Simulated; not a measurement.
## What a trial cell of RbTe₃ relaxes into

These are results of DFT PBE, scalar-relativistic, plane waves, PAW, not measurements. Cutoff 420 eV, Γ-centred k mesh, Gaussian smearing, no spin polarisation in the final step.

The start puts RbTe₃ on the BiF3 (D0_3) structure type (Fm-3m, No. 225), with Rb in place of Bi, Te in place of F, at a guessed volume.

```
CELL_PARAMETERS angstrom
0.00000 4.30553 4.30553
4.30553 0.00000 4.30553
4.30553 4.30553 0.00000
ATOMIC_POSITIONS crystal
Rb 0.00000 0.00000 0.00000
Te 0.50000 0.50000 0.50000
Te 0.25000 0.25000 0.25000
Te 0.75000 0.75000 0.75000
```

Cell and atoms relax at zero pressure; the relaxation can't lower the symmetry of the start.

Formation energies are uncorrected and refer to the elements' standard structures at the same level.

Q: Which crystal results?

A: It keeps Fm-3m (No. 225). The result has the BiF3 (D0_3) structure. Conventional cell: a = 8.161 Å. Rb has 8 Te at 3.53 Å and 6 Te at 4.08 Å; Te on Wyckoff site b (1 atom of the primitive cell) has 8 Te at 3.53 Å and 6 Rb at 4.08 Å; Te on Wyckoff site c (2 atoms of the primitive cell) has 4 Rb at 3.53 Å, 4 Te at 3.53 Å and 6 Te at 4.08 Å.

```cif
data_structure
_symmetry_space_group_name_H-M 'Fm-3m'
_symmetry_Int_Tables_number 225
_cell_length_a 8.1613
_cell_length_b 8.1613
_cell_length_c 8.1613
_cell_angle_alpha 90.000
_cell_angle_beta 90.000
_cell_angle_gamma 90.000
_cell_volume 543.59
loop_
_atom_site_label
_atom_site_type_symbol
_atom_site_symmetry_multiplicity
_atom_site_Wyckoff_symbol
_atom_site_fract_x
_atom_site_fract_y
_atom_site_fract_z
_atom_site_occupancy
Rb1 Rb 4 a 0.00000 0.00000 0.00000 1
Te1 Te 4 b 0.50000 0.00000 0.00000 1
Te2 Te 8 c 0.25000 0.75000 0.75000 1
```

Q: What are its volume, energy, density and gap?

A: The volume per atom is 33.97 Å³. The density is 5.72 g/cm³ and the energy over the elements is 0.02 eV/atom. The gap on the 10×10×10 mesh is 0 eV (a metal).

The final run used a 10×10×10 mesh on its 4-atom cell and 0.10 eV smearing. For metals, differences of a few meV/atom aren't resolved. Spin–orbit coupling is left out. Symmetry constrained the relaxation, so the result can be a saddle point. The steps took roughly 3 core-minutes in all.